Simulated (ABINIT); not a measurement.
The system is VSe.

```
CELL_PARAMETERS angstrom
3.31951 0.00000 0.00000
0.00000 3.31951 0.00000
0.00000 0.00000 3.31951
ATOMIC_POSITIONS crystal
V 0.00000 0.00000 0.00000
Se 0.50000 0.50000 0.50000
```

The cell comes from a database or a generator and needn't be the stable form of this composition.

Base run:

```yaml
Program: ABINIT 10.8.3 (patched build)
Functional: r2SCAN
Potentials_or_basis: JTH PAW PBE v2.0
Cutoff: 435 eV
k_mesh: 6 × 6 × 6
Occupations: gaussian, width 0.05 eV
Spin: collinear spin, ferromagnetic start
Starting_moments: "[3.0, 0.0] μB"
Hubbard_terms: V d U = 5 eV
```

Its results: band gap on the k mesh none (metal or under the smearing width); pressure 1.9 GPa; net moment 3.00 μB per cell; site moments V +2.72; Se -0.20 μB.

Q: The run is repeated on the same cell with these changes: hubbard terms from V d U = 5 eV to V d U = 1 eV. What comes out?

A: Band gap on the k mesh none (metal or under the smearing width); pressure -4.2 GPa; net moment 2.97 μB per cell; site moments V +2.66; Se -0.28 μB.

Caveats: the PAW data sets were made with another functional, which shifts forces and pressure a little.

Two timed runs behind this (r2SCAN+U single point; inputs of 2 atoms) needed 58 s of wall time each, on one thread of Intel Xeon 6975P-C (Granite Rapids). Launch command: `abinit run.abi > log 2>&1`. The hosts were shared with other jobs.
